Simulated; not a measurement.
These are results of DFT PBE, scalar-relativistic, plane waves, PAW, not measurements. Settings: cutoff 420 eV, Γ-centred meshes spaced at most about 0.3 Å⁻¹, and about 0.25 Å⁻¹ or finer for metals (2π included), Gaussian smearing. Spin is collinear in cells that carry moments; the others ran without spin or lost their moments.

These are static total energies at zero pressure.

Two relaxed structures of CaTaO6:

A. (parallel moments up to 0.3 μB)

```xyz
8
Lattice="6.1407 -2.1417 0.0000 6.1407 2.1417 0.0000 -2.4096 0.0000 5.2451" Properties=species:S:1:pos:R:3 pbc="T T T"
Ca    3.1458    0.0000    2.4373
Ta   12.1566    0.0000    0.0985
O     9.2539    0.0000    3.4844
O     4.8021   -0.7211    0.8102
O     1.3144    0.0000    1.2348
O     4.8021    0.7211    0.8102
O     4.9229   -0.6647    4.3972
O     4.9229    0.6647    4.3972
```

B. (no moments)

```xyz
8
Lattice="4.0289 -2.9019 0.0000 4.0289 2.9019 0.0000 -2.9481 0.0000 5.0362" Properties=species:S:1:pos:R:3 pbc="T T T"
Ca    2.5548    0.0000    2.5181
Ta    0.0000    0.0000    0.0000
O     2.5438   -1.5033    0.4536
O     2.5658    1.5033    4.5826
O     4.6740    0.0000    3.2145
O     0.4356    0.0000    1.8218
O     2.5438    1.5033    0.4536
O     2.5658   -1.5033    4.5826
```

Task: Which form is favoured at zero pressure, and by what margin per atom?

Result: B is lower, by 48 meV/atom. A has space group Cm (No. 8), 17.2 Å³/atom and a gap of 1.00 eV on its mesh; B has space group C2/m (No. 12), 14.7 Å³/atom and no gap. Counting O atoms around Ca and Ta (those within 1.25 times the shortest such distance or 1.15 times the sum of covalent radii; a plus sign parts nearer from farther groups), A has Ca 5+2, Ta 4+2 and B has Ca 2+4, Ta 2+4. A and B both hold O–O pairs. Their magnetic states differ too. The denser one is the lower, and pressure would at first widen the difference. Both come from invented guesses. The lowest form computed isn't among them: it has space group C2 (No. 5), 13.4 Å³/atom and lies 61 meV/atom below the best shown.

These runs have no spin–orbit coupling, which can matter for Ta. Kohn–Sham gaps at this level usually fall short of measured ones. In C2/m an odd number of electrons in the primitive cell allows no gap without spin; a larger cell or a magnetic state could open one. A magnetic state wasn't ruled out in cells without spin, among them C2/m. Another magnetic order may lie lower. Cells relaxed within their symmetry can be saddle points. Some structure types and database cells were kept out of the candidates from the start, so a known form may be missing.
